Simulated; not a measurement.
Crystal: PtRh.

```xyz
2
Lattice="0.0000 2.4349 2.4349 2.4349 0.0000 2.4349 2.4349 2.4349 0.0000" Properties=species:S:1:pos:R:3 pbc="T T T"
Rh    2.4349    2.4349    2.4349
Pt    0.0000    0.0000    0.0000
```

The cell was built by a generator and needn't be a form met in nature.

* Program: an electronic-structure code
* Task: relaxation of cell and atoms
* Functional: PBE0
* Potentials or basis: built-in PAW
* Cutoff: 420 eV (not typed: the program's choice for these potentials)
* k mesh: 5 × 5 × 5
* Occupations: fermi-dirac, width 0.05 eV
* Spin: no spin polarisation

At the start: volume 14.44 Å³/atom.

Task: How do energy, volume and symmetry change on relaxing?

Result: It ends after 5 steps and the volume is 16.68 Å³/atom (+15.6 %); space group Fm-3m (No. 225, to 0.05 Å).

The path:
```csv
step,energy change (eV),largest force (eV/Å),volume (Å³)
1,0.0000,0.0000,28.87
2,-0.5128,0.0000,33.25
3,-0.5129,0.0000,33.33
4,-0.5129,0.0000,33.36
5,-0.5158,0.0000,33.36
```

Final structure:
```yaml
crystal:
  lattice:
    - [0.00000, 2.55504, 2.55504]
    - [2.55504, 0.00000, 2.55504]
    - [2.55504, 2.55504, 0.00000]
  atoms:
    - { symbol: Rh, position: [0.50000, 0.50000, 0.50000] }
    - { symbol: Pt, position: [0.00000, 0.00000, 0.00000] }
```

Caveat: the k mesh is coarse (spacing up to 0.45 Å⁻¹), so the values aren't converged, least of all with exact exchange; the volume moved by over 15 %; the plane-wave basis is chosen anew once the cell has moved, so the energies of steps on either side of that aren't comparable; the PAW data sets come from PBE, with cores solved anew for the run's functional, which leaves a small shift of forces and pressure.

The PBE0 cell relaxation behind this (2 atoms in its input) took 40 s of wall time on one NVIDIA H100 GPU, with 2 threads of AMD EPYC 7R13 (Zen 3). The host was shared with other jobs. The program was a development build.
